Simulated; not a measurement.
Theory: DFT PBE, scalar-relativistic, plane waves, PAW. Settings: cutoff 420 eV, Γ-centred meshes spaced at most about 0.3 Å⁻¹, and about 0.25 Å⁻¹ or finer for metals (2π included), Gaussian smearing. No spin polarisation.

Temperature and zero-point effects are left out.

Compare these two cells of Zr2H, each relaxed at this level.

1.

Space group I4_1/amd:1 (No. 141). a = 4.649 Å, b = 4.649 Å, c = 8.823 Å, α = 90.00°, β = 90.00°, γ = 90.00°
| atom | site | symmetry | x | y | z |
| --- | --- | --- | --- | --- | --- |
| Zr | 8e | 2mm. | 0.5000 | 0.5000 | 0.2493 |
| H | 4a | -4m2 | 0.0000 | 0.0000 | 0.0000 |

2.

Space group R-3m:H (No. 166). a = 3.227 Å, b = 3.227 Å, c = 15.873 Å, α = 90.00°, β = 90.00°, γ = 120.00°
```tsv
atom	site	symmetry	x	y	z
Zr	6c	3m	0.3333	0.6667	0.9147
H	3a	-3m	0.0000	0.0000	0.0000
```

Task: Which form is favoured at zero pressure, and by what margin per atom?

Result: Cell 2 is lower, by 10 meV/atom. Cell 1 has the anti-anatase type, space group I4_1/amd (No. 141), 15.9 Å³/atom and no gap on its mesh; cell 2 has the anti-cadmium chloride type, space group R-3m (No. 166), 15.9 Å³/atom and no gap. In cell 1, Zr is surrounded by 3 H at 2.21–2.32 Å and 12 Zr at 3.20–3.29 Å; H has 6 Zr at 2.21–2.32 Å. In cell 2, Zr has 3 H at 2.30 Å and 12 Zr at 3.18–3.29 Å; H is surrounded by 6 Zr at 2.30 Å. Both come from invented guesses. The lowest form computed isn't among them: it has the cuprite type, space group Pn-3m (No. 224), 16.7 Å³/atom and lies 56 meV/atom below the best shown.

For metals, differences of a few meV/atom aren't resolved. With hydrogen, zero-point motion can shift such differences by 10 meV/atom or more. Cells relaxed within their symmetry can be saddle points. Some candidate types were left out of the draw beforehand, so a known form may be missing.
